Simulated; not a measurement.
**Transmission past a defect: Ir wire along [100], 4 atoms a period, Al and Al in place of neighbours Ir and Ir**

What does the defect do to the conductance?

Main program and level: unnamed code; DFT PBE, plane waves, PAW; relaxation of a wire's period, in the first sound run; inputs show where later runs differ.

### 1. The starting structure

The cell holds 4 atoms: 4 Ir. Its edges and angles: a = 8.735 Å, b = 8.735 Å, c = 3.870 Å, α = 90.0°, β = 90.0°, γ = 90.0°. Vacuum lies along a and b. The structure's axis is c.

### 2. The relaxed wire

Band widths follow the bond lengths, so the wire is relaxed first. The atoms and the third cell vector are free; the box across stays fixed as vacuum. Moments are seeded so that a magnetic state can form if it lies lower. A Fermi-Dirac smearing is set since the result may be a metal. The pressure printed is a third of the stress's trace over the whole box, vacuum included; only the stress along the axis is relaxed.

File input.yaml:

```yaml
crystal:
  lattice:
    - [8.735, 0.0, 0.0]
    - [0.0, 8.735, 0.0]
    - [0.0, 0.0, 3.87]
  atoms:
    - { symbol: Ir, position: [0.389238695, 0.389238695, 0.0], spin: 0.8 }
    - { symbol: Ir, position: [0.610761305, 0.610761305, 0.0], spin: 0.8 }
    - { symbol: Ir, position: [0.389238695, 0.610761305, 0.5], spin: 0.8 }
    - { symbol: Ir, position: [0.610761305, 0.389238695, 0.5], spin: 0.8 }
magnetization:
  spin_polarized: true
kpoints:
  mp_grid: { grid: [1, 1, 21] }
scf:
  occupations: { method: fermi_dirac, width: 0.05 }
hamiltonian:
  xc: pbe
relax:
  cell: { fix: [a, b, alpha, beta, gamma] }
  max_steps: 60
```

Launch:

```sh
$ dft run input.yaml --threads 4 --pin off --max-ram 16384MiB --backend cpu --events-out ev --progress --plain --runs-dir out
```

Numbers of over 12 decimals in the logs are rounded to 6 here.

The program printed:

```text
Engine: dft, aarch64-unknown-linux-gnu
Pseudopotentials: kind: paw
Pseudopotential: Ir, paw, valence charge 17, recommended cutoff 420 eV (normal), Ir.paw
Functional definition: PBE
  parameter kappa = 0.804
  parameter beta = 0.066725
  exchange = pbe_x(kappa = kappa, mu = beta*pi^2/3)
  correlation = pbe_c(beta = beta)
Crystal: 4 atoms, lattice volume = 295.282 Å³
Basis set: ecut = 420 eV, 5797 PW (Γ), exchange–correlation on 120×120×54 points (8 copies of the dense FFT grid, shifted against one another)
Bands: 43, of which v1, the nominal top of the filled ones, is band 34 counted from 1 (33 counted from 0)
Symmetry: 16 space group operations
Space group: P42/mcm (ITA 132), of the structure as read, at distance tolerance 6.7e-5 Å
Magnetic group: BNS 132.447 (UNI 1107), of the structure as read, at distance tolerance 6.7e-5 Å
k-points: 11 of 21
Non-local potential: Ir, projectors of the file, l = 0: 3, l = 1: 2, l = 2: 2, l = 3: 1
PAW form: soft (Blöchl's): semilocal exchange-correlation on the pseudo side does not see the compensation charge
PAW one-centre angular grid: Ir, 590 points (default); XC on 64 Gauss nodes
Initial density: superposition of atomic densities (neutral atoms: chi_scale 0, normalization atom)
Starting moments: Σ|m| = 3.2 μB on 4 of 4 sites
Initial wavefunctions: pseudopotential atomic-orbital guess
Functional: x = pbe(κ = 0.804, μ = 0.219515), c = pbe(β = 0.066725)
SCF iter   1: F=—  HF=-47727.964929 eV  |F-HF|=—  |Δ(HF+E_count)|=         —  Δρ=1.56e-2 (↑1.15e-2 ↓1.56e-2)  dr2=6.19e0  dr2_m=6.95e-2  M=3.369 μB ∫|m|=3.371 μB  β_m=0.30  ethr=3.10e-3  ⟨swp⟩=6.8  Hψ=3741  notcnv=0
Mixer restart at iter 1: flushing history
preconditioner: auto → LDOS  [metal: Δε(μ)=0.004 eV  Ē_g=4.310 eV  σ=0.050 eV  W_gap=0.02  n_scr=42 (ndim 8)  ℏωp=13.0 eV  f_vac=0.582  D(μ)=21.81/eV (n_scr^D=260)]
spin=Collinear: LDOS preconditioning applied to the charge; magnetization (m = ρ↑ − ρ↓) channel mixes plain (no charge-response kernel on spin).
SCF iter   2: F=—  HF=-47727.919292 eV  |F-HF|=—  |Δ(HF+E_count)|=   4.56e-2  Δρ=9.45e-3 (↑6.65e-3 ↓9.45e-3)  dr2=1.04e0  dr2_m=7.88e-2  M=3.732 μB ∫|m|=3.740 μB  β_m=0.39  ethr=3.10e-3  ⟨swp⟩=2.4  Hψ=1705  notcnv=0  defer=6
SCF iter   3: F=—  HF=-47728.566019 eV  |F-HF|=—  |Δ(HF+E_count)|=   6.47e-1  Δρ=6.41e-3 (↑6.41e-3 ↓5.49e-3)  dr2=8.35e-2  dr2_m=6.95e-2  M=4.279 μB ∫|m|=4.306 μB  β_m=0.70  ethr=1.53e-3  ⟨swp⟩=2.4  Hψ=1585  notcnv=0  defer=6
SCF iter   4: F=—  HF=-47729.485660 eV  |F-HF|=—  |Δ(HF+E_count)|=         —  Δρ=1.55e-2 (↑1.40e-2 ↓1.55e-2)  dr2=6.76e-2  dr2_m=5.46e-1  M=7.022 μB ∫|m|=7.084 μB  β_m=1.00  ethr=1.23e-4  ⟨swp⟩=3.6  Hψ=2167  notcnv=0  defer=7
Mixer restart at iter 4: flushing history
SCF iter   5: F=—  HF=-47729.347830 eV  |F-HF|=—  |Δ(HF+E_count)|=   1.38e-1  Δρ=1.96e-3 (↑1.77e-3 ↓1.96e-3)  dr2=1.05e-2  dr2_m=7.11e-3  M=7.251 μB ∫|m|=7.374 μB  β_m=0.70  ethr=7.35e-5  ⟨swp⟩=2.3  Hψ=1954  notcnv=0  defer=9
SCF iter   6: F=—  HF=-47729.353723 eV  |F-HF|=—  |Δ(HF+E_count)|=   5.89e-3  Δρ=1.04e-3 (↑1.04e-3 ↓1.01e-3)  dr2=3.58e-3  dr2_m=2.49e-3  M=7.334 μB ∫|m|=7.471 μB  β_m=0.73  ethr=1.54e-5  ⟨swp⟩=3.2  Hψ=1985  notcnv=0  defer=8
SCF iter   7: F=—  HF=-47729.356069 eV  |F-HF|=—  |Δ(HF+E_count)|=   2.35e-3  Δρ=6.55e-4 (↑4.08e-4 ↓6.55e-4)  dr2=1.83e-3  dr2_m=6.42e-4  M=7.356 μB ∫|m|=7.502 μB  β_m=0.73  ethr=5.26e-6  ⟨swp⟩=2.4  Hψ=1822  notcnv=0  defer=8
SCF iter   8: F=—  HF=-47729.356630 eV  |F-HF|=—  |Δ(HF+E_count)|=   5.61e-4  Δρ=1.57e-4 (↑1.57e-4 ↓1.33e-4)  dr2=9.91e-5  dr2_m=3.85e-5  M=7.393 μB ∫|m|=7.547 μB  β_m=0.70  ethr=2.69e-6  ⟨swp⟩=2.0  Hψ=1529  notcnv=0  defer=8
SCF iter   9: F=—  HF=-47729.356657 eV  |F-HF|=—  |Δ(HF+E_count)|=   2.61e-5  Δρ=3.80e-5 (↑2.72e-5 ↓3.80e-5)  dr2=1.91e-6  dr2_m=2.37e-6  M=7.401 μB ∫|m|=7.557 μB  β_m=0.73  ethr=1.46e-7  ⟨swp⟩=2.6  Hψ=1811  notcnv=0  defer=8
SCF iter  10: F=—  HF=-47729.356661 eV  |F-HF|=—  |Δ(HF+E_count)|=   4.08e-6  Δρ=1.81e-5 (↑1.07e-5 ↓1.81e-5)  dr2=3.23e-7  dr2_m=5.03e-7  M=7.402 μB ∫|m|=7.558 μB  β_m=0.86  ethr=2.81e-9  ⟨swp⟩=2.4  Hψ=1803  notcnv=0  defer=8
SCF iter  11: F=—  HF=-47729.356662 eV  |F-HF|=—  |Δ(HF+E_count)|=   1.22e-6  Δρ=2.50e-6 (↑1.96e-6 ↓2.50e-6)  dr2=8.92e-9  dr2_m=1.14e-8  M=7.403 μB ∫|m|=7.559 μB  β_m=0.93  ethr=4.75e-10  ⟨swp⟩=2.5  Hψ=1869  notcnv=0  defer=8
SCF iter  12: F=-47729.356662 eV  HF=-47729.356662 eV  |F-HF|=2.33e-10  |Δ(HF+E_count)|=   3.44e-8  Δρ=6.29e-7 (↑2.44e-7 ↓6.29e-7)  dr2=1.04e-9  dr2_m=2.87e-10  M=7.403 μB ∫|m|=7.559 μB  ethr=1.31e-11  ⟨swp⟩=1.5  Hψ=3264  notcnv=0
SCF 1 converged in 12 iterations: F = -47729.356662 eV  dr2 = 1.04e-9
  greatest PAW one-centre occupation: 1.002 electrons in one spin orbital (limit 2), on the Ir atom at site 3 (counted from 0), in its partial waves of l = 1
relax step   1: F+E_penalty+E_count = -47729.35666190 eV  Δ(F+E_penalty+E_count) = +0.000e0 eV  max|allowed force component| = 1.933e0 eV/Å  Δτ_max = 0.0000 Å  P = -5.129 GPa  Ω = 295.282 Å³  fix = [a, b, alpha, beta, gamma]  reactions: a -4.009, b -4.009 GPa  (12 SCF iters, dr2 threshold 1.00e-7 eV, accepted)
Crystal: 4 atoms, lattice volume = 286.076 Å³
Basis set: ecut = 420 eV, 5605 PW (Γ), exchange–correlation on 120×120×54 points (8 copies of the dense FFT grid, shifted against one another)
Initial density: handed on by an earlier stage of this run
Starting moments: Σ|m| = 3.2 μB on 4 of 4 sites; this step starts from the density that it was given
Initial wavefunctions: those handed on with the density
iter 1 solved again at ethr=6.45e-4 eV; its pass at ethr=3.10e-3 eV (dr2=4.38e-1 eV) is discarded
SCF iter   1: F=—  HF=-47729.194480 eV  |F-HF|=—  |Δ(HF+E_count)|=         —  Δρ=1.57e-2 (↑1.57e-2 ↓1.39e-2)  dr2=4.50e-1  dr2_m=4.75e-1  M=5.474 μB ∫|m|=5.604 μB  β_m=0.30  ethr=6.45e-4  ⟨swp⟩=1.1  Hψ=4969  notcnv=0
preconditioner: auto → LDOS  [metal: Δε(μ)=0.006 eV  Ē_g=5.582 eV  σ=0.050 eV  W_gap=0.03  n_scr=42 (ndim 8)  ℏωp=13.2 eV  f_vac=0.629  D(μ)=12.01/eV (n_scr^D=102)]
spin=Collinear: LDOS preconditioning applied to the charge; magnetization (m = ρ↑ − ρ↓) channel mixes plain (no charge-response kernel on spin).
SCF iter   2: F=—  HF=-47729.210514 eV  |F-HF|=—  |Δ(HF+E_count)|=   1.60e-2  Δρ=1.13e-2 (↑1.13e-2 ↓9.84e-3)  dr2=1.02e-1  dr2_m=2.58e-1  M=5.364 μB ∫|m|=5.487 μB  β_m=0.49  ethr=6.45e-4  ⟨swp⟩=2.5  Hψ=1610  notcnv=0
SCF iter   3: F=—  HF=-47729.302699 eV  |F-HF|=—  |Δ(HF+E_count)|=   9.22e-2  Δρ=6.66e-3 (↑6.66e-3 ↓4.91e-3)  dr2=4.23e-2  dr2_m=7.58e-2  M=4.847 μB ∫|m|=4.956 μB  β_m=0.68  ethr=1.49e-4  ⟨swp⟩=2.9  Hψ=1755  notcnv=0  defer=23
[...]
SCF 3 converged in 12 iterations: F = -47730.259311 eV  dr2 = 5.45e-9
  greatest PAW one-centre occupation: 1.002 electrons in one spin orbital (limit 2), on the Ir atom at site 1 (counted from 0), in its partial waves of l = 1
relax step   3: F+E_penalty+E_count = -47730.25931105 eV  Δ(F+E_penalty+E_count) = -6.202e-1 eV  max|allowed force component| = 2.590e-1 eV/Å  Δτ_max = 0.1260 Å  P = -1.178 GPa  Ω = 281.906 Å³  energy of the carried Pulay correction = +1.150e-3 eV  fix = [a, b, alpha, beta, gamma]  reactions: a -0.509, b -0.509 GPa  (12 SCF iters, dr2 threshold 4.00e-7 eV, accepted)
[...]
relax step   4: F+E_penalty+E_count = -47730.33914992 eV  Δ(F+E_penalty+E_count) = -7.984e-2 eV  max|allowed force component| = 1.326e-1 eV/Å  Δτ_max = 0.0182 Å  P = -0.435 GPa  Ω = 272.275 Å³  energy of the carried Pulay correction = +2.012e-3 eV  fix = [a, b, alpha, beta, gamma]  reactions: a -0.259, b -0.259 GPa  (7 SCF iters, dr2 threshold 4.00e-7 eV, accepted)
[...]
relax step   5: F+E_penalty+E_count = -47730.34633114 eV  Δ(F+E_penalty+E_count) = -7.181e-3 eV  max|allowed force component| = 1.399e-2 eV/Å  Δτ_max = 0.0017 Å  P = +0.032 GPa  Ω = 269.322 Å³  energy of the carried Pulay correction = +2.282e-3 eV  fix = [a, b, alpha, beta, gamma]  reactions: a +0.060, b +0.060 GPa  (6 SCF iters, dr2 threshold 4.00e-7 eV, accepted)
[...]
relax step   6: F+E_penalty+E_count = -47730.34648168 eV  Δ(F+E_penalty+E_count) = -1.505e-4 eV  max|allowed force component| = 2.641e-5 eV/Å  Δτ_max = 0.0018 Å  P = +0.018 GPa  Ω = 268.886 Å³  energy of the carried Pulay correction = +2.322e-3 eV  fix = [a, b, alpha, beta, gamma]  reactions: a +0.029, b +0.029 GPa  (5 SCF iters, dr2 threshold 1.22e-8 eV, accepted)
Basis set: ecut = 420 eV, 5251 PW (Γ), exchange–correlation on 120×120×48 points (8 copies of the dense FFT grid, shifted against one another)
Initial wavefunctions: pseudopotential atomic-orbital guess (no wavefunctions were taken with the density)
iter 1 solved again at ethr=2.39e-6 eV; its pass at ethr=3.10e-3 eV (dr2=1.62e-3 eV) is discarded
SCF iter   1: F=—  HF=-47730.342855 eV  |F-HF|=—  |Δ(HF+E_count)|=         —  Δρ=1.05e-4 (↑1.05e-4 ↓8.68e-5)  dr2=2.21e-5  dr2_m=1.03e-6  M=7.152 μB ∫|m|=7.258 μB  β_m=0.65  ethr=2.39e-6  ⟨swp⟩=3.0  Hψ=6217  notcnv=0
preconditioner: auto → LDOS  [metal: Δε(μ)=0.019 eV  Ē_g=5.009 eV  σ=0.050 eV  W_gap=0.09  n_scr=12 (ndim 8)  ℏωp=13.6 eV  f_vac=0.596  D(μ)=5.01/eV (n_scr^D=22)]
spin=Collinear: LDOS preconditioning applied to the charge; magnetization (m = ρ↑ − ρ↓) channel mixes plain (no charge-response kernel on spin).
SCF iter   2: F=—  HF=-47730.342823 eV  |F-HF|=—  |Δ(HF+E_count)|=   3.19e-5  Δρ=3.51e-5 (↑3.51e-5 ↓2.71e-5)  dr2=2.05e-6  dr2_m=1.37e-7  M=7.153 μB ∫|m|=7.259 μB  β_m=0.56  ethr=3.25e-8  ⟨swp⟩=3.0  Hψ=1821  notcnv=0
SCF iter   3: F=—  HF=-47730.342826 eV  |F-HF|=—  |Δ(HF+E_count)|=   2.40e-6  Δρ=1.01e-5 (↑1.01e-5 ↓8.30e-6)  dr2=2.86e-7  dr2_m=5.89e-8  M=7.154 μB ∫|m|=7.260 μB  β_m=0.70  ethr=3.02e-9  ⟨swp⟩=2.5  Hψ=1735  notcnv=0
SCF iter   4: F=—  HF=-47730.342826 eV  |F-HF|=—  |Δ(HF+E_count)|=   1.30e-7  Δρ=1.88e-6 (↑1.86e-6 ↓1.88e-6)  dr2=1.36e-8  dr2_m=5.21e-9  M=7.154 μB ∫|m|=7.260 μB  β_m=0.79  ethr=4.20e-10  ⟨swp⟩=2.4  Hψ=1344  notcnv=0
SCF iter   5: F=—  HF=-47730.342826 eV  |F-HF|=—  |Δ(HF+E_count)|=   2.10e-8  Δρ=5.94e-7 (↑5.94e-7 ↓4.83e-7)  dr2=4.58e-9  dr2_m=2.58e-10  M=7.154 μB ∫|m|=7.260 μB  β_m=0.69  ethr=2.00e-11  ⟨swp⟩=3.6  Hψ=2200  notcnv=0
SCF iter   6: F=—  HF=-47730.342826 eV  |F-HF|=—  |Δ(HF+E_count)|=  3.78e-10  Δρ=2.83e-7 (↑2.06e-7 ↓2.83e-7)  dr2=2.79e-10  dr2_m=9.91e-11  M=7.154 μB ∫|m|=7.260 μB  β_m=0.76  ethr=6.74e-12  ⟨swp⟩=2.0  Hψ=1347  notcnv=0
SCF iter   7: F=—  HF=-47730.342826 eV  |F-HF|=—  |Δ(HF+E_count)|=  6.55e-10  Δρ=8.72e-8 (↑8.40e-8 ↓8.72e-8)  dr2=2.03e-11  dr2_m=1.20e-11  M=7.154 μB ∫|m|=7.260 μB  β_m=0.84  ethr=1.00e-12  ⟨swp⟩=2.4  Hψ=1392  notcnv=0
SCF iter   8: F=-47730.342826 eV  HF=-47730.342826 eV  |F-HF|=4.37e-11  |Δ(HF+E_count)|=  6.55e-11  Δρ=1.90e-8 (↑1.36e-8 ↓1.90e-8)  dr2=4.08e-13  dr2_m=5.71e-13  M=7.154 μB ∫|m|=7.260 μB  ethr=1.00e-12  ⟨swp⟩=3.5  Hψ=3162  notcnv=0
SCF 7 converged in 8 iterations: F = -47730.342826 eV  dr2 = 4.08e-13
relax step   7: F+E_penalty+E_count = -47730.34282570 eV  Δ(F+E_penalty+E_count) = +3.656e-3 eV  max|allowed force component| = 6.554e-4 eV/Å  Δτ_max = 0.0000 Å  P = +0.026 GPa  Ω = 268.886 Å³  fix = [a, b, alpha, beta, gamma]  reactions: a +0.038, b +0.038 GPa  stress off target by 2.66e-3 GPa on what of the cell is left free  SCF on the basis re-selected at this cell (its energy is not comparable with the rows above)  (8 SCF iters)
basis re-selected at this cell: Δ(F+E_penalty+E_count) = +3.656e-3 eV, ΔP = +0.008 GPa vs the last step (what re-selecting the basis moved, of the pressure what is left beyond the Pulay correction that the steps carried, after the strain that the cell walked since its last selection, with what the two solves' SCF thresholds leave and, on support functions, any second-order correction that the steps lacked; it is no measure of the basis error at this ecutwfc). The dense FFT grid was sized anew with the basis: this SCF ran on 60×60×24 points, the steps before it on 60×60×27, so part of this shift can come from that change (see relax.cell in the input reference). [rest of the remark cut]
SCF converged after 8 iterations
Magnetization: 7.1540 μB (37.5770 up, 30.4230 down)
Absolute magnetization: 7.2602 μB (∫|ρ↑−ρ↓|, with the PAW one-centre terms)
Spin contamination: 0.0206 ħ² per cell (⟨S²⟩ above its minimum at these occupations)
Per-site moments (μB) at R_I (Å): [(1.344367, 1.059275), (1.344367, 1.059275), (1.344367, 1.059275), (1.344367, 1.059275)]
Free energy (F): -47730.342826 eV
Harris-Foulkes:  -47730.342826 eV  (|F-HF|=4.37e-11)
Internal energy: -47730.300966 eV  (E = F + TS)
E sigma→0 (E₀):  -47730.321896 eV
Entropy (-TS):   -0.041859 eV (-10.465 meV/atom)
Fermi energy:    1.799267 eV
--- Per-component energies (eV) ---
  E_band       = -1893.827255
  E_kinetic    = 2486.014269
  E_local      = -22858.852106  (includes V_loc(G=0)·N_el)
  E_nonlocal   = 301.870870
  E_hartree    = 10147.429388
  E_xc         = -1060.623956
  E_vxc        = -1184.480845  (∫ρ·V_xc dr)
  E_paw        = -36897.585618  (= ΣΔE_a)
  E_vpaw       = -933.238451  (= ΣTr[D̂ρ^β])
  E_aug_tail   = 0.000271  (compensation charges beyond the density's cutoff)
  E_ewald      = 151.445917
  E_smearing   = -0.041859  (= −TS)
  E_closure    = -0.000000  (closes the sum)
  Σ components = -47730.342826   (vs F -47730.342826, Δ=0.00e0)
--- Forces (eV/Å), atoms counted from 1 ---
  atom   1  Ir    -0.00065543    -0.00065543     0.00000000
  atom   2  Ir     0.00065543     0.00065543     0.00000000
  atom   3  Ir    -0.00065543     0.00065543     0.00000000
  atom   4  Ir     0.00065543    -0.00065543     0.00000000
  max |Σ_I F_I| component: 6.51e-19 eV/Å
--- Stress (GPa, compression-positive) ---
        0.038094       0.000000       0.000000
        0.000000       0.038094       0.000000
        0.000000       0.000000       0.002661
  P = ⅓ Tr σ = 0.0263 GPa (0.263 kbar)
--- Relaxed structure (6 steps of the walk, 6 accepted, 1 SCFs on fresh bases) ---
  F+E_penalty+E_count = -47730.34282570 eV   max|allowed force component| = 6.554e-4 eV/Å   (the final SCF, on the basis selected at the relaxed cell)
  cell:  # Å, volume = 268.8859 Å³
    - [8.735, 0.0, 0.0]
    - [0.0, 8.735, 0.0]
    - [0.0, 0.0, 3.524051]
  atoms:
    - { symbol: Ir, position: [0.393071, 0.393071, 0.0] }
    - { symbol: Ir, position: [0.606929, 0.606929, 0.0] }
    - { symbol: Ir, position: [0.393071, 0.606929, 0.500000] }
    - { symbol: Ir, position: [0.606929, 0.393071, 0.500000] }
```

Elapsed: 33 s, on 4 threads of Arm Neoverse V1, shared host; peak memory 0.73 GiB.

Step by step:

```
step  energy less that of the first step (eV)  largest force component (eV/Å)  pressure (GPa)  volume (Å³)
   1                                   0.0000                          1.9332           -5.13       295.28
   2                                  -0.2825                          2.2370            4.04       286.08
   3                                  -0.9026                          0.2590           -1.18       281.91
   4                                  -0.9825                          0.1326           -0.43       272.28
   5                                  -0.9897                          0.0140            0.03       269.32
   6                                  -0.9898                          0.0000            0.02       268.89
  7*                                  -0.9862                          0.0007            0.03       268.89
```

Relaxation steps marked * repeat the geometry before them on a plane-wave basis chosen anew for their cell, so energy and pressure can jump there.

Forces are held to the 16 operations that the run works with; a distortion that breaks them can't arise in this run.

| cell as run | before | after | change |
| --- | --- | --- | --- |
| c (Å) | 3.870 | 3.524 | -8.9 % |

The atoms that moved most (Å, along periodic axes as changes of fractional coordinates times the final cell, across vacuum about the mean position):

| atom | dx | dy | dz | length |
| --- | --- | --- | --- | --- |
| Ir1 | 0.033 | 0.033 | 0.000 | 0.047 |
| Ir2 | -0.033 | -0.033 | 0.000 | 0.047 |
| Ir3 | 0.033 | -0.033 | 0.000 | 0.047 |
| Ir4 | -0.033 | 0.033 | 0.000 | 0.047 |

The relaxed structure:

```xyz
4
Lattice="8.7350 0.0000 0.0000 0.0000 8.7350 0.0000 0.0000 0.0000 3.5241" Properties=species:S:1:pos:R:3
Ir    3.4335    3.4335    0.0000
Ir    5.3015    5.3015    0.0000
Ir    3.4335    5.3015    1.7620
Ir    5.3015    3.4335    1.7620
```

Numbers from this step:

```yaml
energy_at_zero_smearing: -47730.3219 eV
total_moment: 7.154 μB
absolute_moment: 7.260 μB
cell_length_along_the_wire: 3.524 Å
```

Site moment by atom:

```
atom  site moment (μB)
 Ir1              1.34
 Ir2              1.34
 Ir3              1.34
 Ir4              1.34
```

The cell's length comes to 3.524 Å with an absolute moment of 7.26 μB a cell.

(Part 1 of 5 ends here.)

[Logs are printed without paths, hosts, clocks, repeated set-up lines and the standing remarks that a program may print on its own settings, such as how far it seeks lower states.]

[Hosts, paths, dates, database ids (printed as entryN), source tags and the programs' standing remarks are cut or masked in the printed files.]
